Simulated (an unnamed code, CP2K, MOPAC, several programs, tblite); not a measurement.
Energy against volume for an ordered 8-atom cell of In₄AsN₃ on the zincblende lattice (I-42m), at fixed shape and fractional coordinates, computed by several methods (PBE and r2SCAN, where shown, with plane waves in the unnamed code); the cell shown is that of r2SCAN. With free coordinates or axes held, a curve is too stiff, and on another method's shape its minimum isn't the method's own volume. The symmetry is I-42m (No. 121, tetragonal); conventional cell a = 5.310 Å, c = 10.324 Å, 18.20 Å³ an atom. Around N lie 4 In at 2.22 Å; around In lie 3 N at 2.18–2.22 Å and 1 As at 2.54 Å; around N lie 4 In at 2.18 Å; around As lie 4 In at 2.54 Å. Note: simulated data, non-magnetic, for a generated structure that need not be the stable one. Energies count from each curve's lowest point; fits are third-order Birch-Murnaghan.

```cif
data_structure
_symmetry_space_group_name_H-M 'I-42m'
_symmetry_Int_Tables_number 121
_cell_length_a 5.3103
_cell_length_b 5.3103
_cell_length_c 10.3242
_cell_angle_alpha 90.000
_cell_angle_beta 90.000
_cell_angle_gamma 90.000
_cell_volume 291.14
loop_
_atom_site_label
_atom_site_type_symbol
_atom_site_symmetry_multiplicity
_atom_site_Wyckoff_symbol
_atom_site_fract_x
_atom_site_fract_y
_atom_site_fract_z
_atom_site_occupancy
N1 N 4 d 0.50000 0.00000 0.25000 1
In1 In 8 i 0.28042 0.71958 0.13752 1
N2 N 2 b 0.50000 0.50000 0.00000 1
As1 As 2 a 0.00000 0.00000 0.00000 1
```

PBE/DZVP (CP2K), on the shape of the cell shown:

| V (Å³/atom) | E (meV/atom) |
| --- | --- |
| 16.013 | 197.45 |
| 17.104 | 71.27 |
| 18.196 | 11.69 |
| 19.288 | 0.00 |
| 20.380 | 22.71 |

V₀ = 19.06 Å³ an atom and B₀ = 94 GPa.

light PBE (260 eV, its own mesh), on the shape of the cell shown:

| V (Å³/atom) | E (meV/atom) |
| --- | --- |
| 16.740 | 66.66 |
| 17.468 | 16.87 |
| 18.196 | 0.00 |
| 18.924 | 7.65 |
| 19.652 | 13.19 |
| 20.380 | 43.20 |

The points scatter about a smooth fit, as a low cutoff and a light mesh can make them, so no fit is quoted.

PM7 (MOPAC), on the shape of the cell shown, as a cluster of 64 atoms at the zone centre:

| V (Å³/atom) | E (meV/atom) |
| --- | --- |
| 16.013 | 63.94 |
| 17.104 | 0.00 |
| 18.196 | 25.81 |
| 19.288 | 114.57 |
| 20.380 | 250.30 |

V₀ = 17.29 Å³ an atom and B₀ = 194 GPa.

PBE/SZV (CP2K), on the shape of the cell shown:

| V (Å³/atom) | E (meV/atom) |
| --- | --- |
| 16.013 | 276.89 |
| 17.104 | 118.51 |
| 18.196 | 33.02 |
| 19.288 | 0.00 |
| 20.380 | 4.85 |

V₀ = 19.66 Å³ an atom and B₀ = 89 GPa.

GFN2-xTB (tblite), on the shape of the cell shown, as a cluster of 64 atoms at the zone centre:
```tsv
V (Å³/atom)	E (meV/atom)
16.013	57.36
17.104	6.85
18.196	0.00
19.288	23.81
20.380	68.29
```
V₀ = 17.84 Å³ an atom and B₀ = 81 GPa.

Wall time of the runs, where recorded: PBE single point in the unnamed code (6 runs, 8 atoms), 2.8 to 4.7 s each on 2 threads. They ran on Arm Neoverse V1. The times give a sense of scale. The hosts were shared, and the unnamed code was a development build.
